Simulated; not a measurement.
## ThS (PtS-type structure)

Method: PBEsol, scalar-relativistic; no spin polarisation; PAW, 420 eV, 8×8×6 k-mesh, Gaussian smearing of 0.05 eV; PAW files: the program's generated set soft_2.

```yaml
crystal:
  lattice:
    - [4.27725, 0.00000, 0.00000]
    - [0.00000, 4.27725, 0.00000]
    - [0.00000, 0.00000, 6.75806]
  atoms:
    - { symbol: Th, position: [0.00000, 0.50000, 0.00000] }
    - { symbol: Th, position: [0.50000, 0.00000, 0.50000] }
    - { symbol: S, position: [0.00000, 0.00000, 0.25000] }
    - { symbol: S, position: [0.00000, 0.00000, 0.75000] }
```

This is a trial structure; measured cells of the compound in the Crystallography Open Database are in space group Fm-3m (rock salt).

Question: Which orbitals carry the states at the Fermi level, and how many states are there?

Answer: Within 0.1 eV of it: Th 6d 55 %, Th 5f 35 % (shares among the projected shells). The Fermi level sits on a steep edge: the density of states is 3.9, 6.0 and 9.3 states/eV per cell at −0.1, 0 and +0.1 eV.

Density of states (tetrahedra, averaged over 0.4 eV; states/eV per cell of 4 atoms; energy in eV from the Fermi level; projections on Löwdin-orthogonalised atomic orbitals, summed over sites):

```
    E  total  Th 5f  Th 6d  S 3p  Th 7s  Th 6p
-7.25    0.0    0.0    0.0   0.0    0.0    0.0
-6.85    0.3    0.0    0.1   0.2    0.0    0.0
-6.45    0.6    0.0    0.1   0.4    0.1    0.0
-6.05    1.8    0.0    0.4   1.2    0.1    0.0
-5.65    4.9    0.1    1.1   3.2    0.4    0.0
-5.25    5.0    0.1    1.3   3.3    0.2    0.1
-4.85    2.7    0.1    0.6   1.8    0.0    0.1
-4.45    4.3    0.2    0.8   3.0    0.1    0.2
-4.05    5.9    0.5    0.8   4.3    0.0    0.3
-3.65    3.8    0.4    0.3   2.9    0.0    0.1
-3.25    0.7    0.1    0.0   0.5    0.0    0.0
-2.85    0.0    0.0    0.0   0.0    0.0    0.0
-2.45    0.1    0.0    0.0   0.0    0.0    0.0
-2.05    0.3    0.0    0.2   0.0    0.1    0.0
-1.65    0.7    0.0    0.4   0.0    0.2    0.0
-1.25    1.7    0.1    1.2   0.0    0.4    0.0
-0.85    2.7    0.2    2.0   0.1    0.4    0.0
-0.45    1.9    0.3    1.3   0.0    0.2    0.0
-0.05    5.7    1.8    3.0   0.2    0.3    0.0
 0.35    6.9    2.7    3.4   0.2    0.2    0.0
 0.75    7.9    4.7    2.5   0.1    0.1    0.0
 1.15   14.5   11.9    1.7   0.1    0.2    0.0
 1.55   23.0   20.8    1.6   0.1    0.2    0.0
 1.95   15.0   12.3    2.2   0.2    0.1    0.0
 2.35    8.0    4.6    2.4   0.4    0.2    0.0
```

A formal count (Th⁴⁺, S²⁻) leaves 2 electrons a formula unit beyond the anions' closed shells. They go into the bands above the anion p states, which fits the metal found.

These numbers lack spin–orbit coupling.

The PBEsol single point behind this (4 atoms in its input) took 14 s on 4 threads (processor not recorded). Command: `dft run input.yaml --threads 4 --pin off --max-ram 4096MiB --backend cpu --events-out ev --progress --plain --runs-dir out`. The program was a development build.
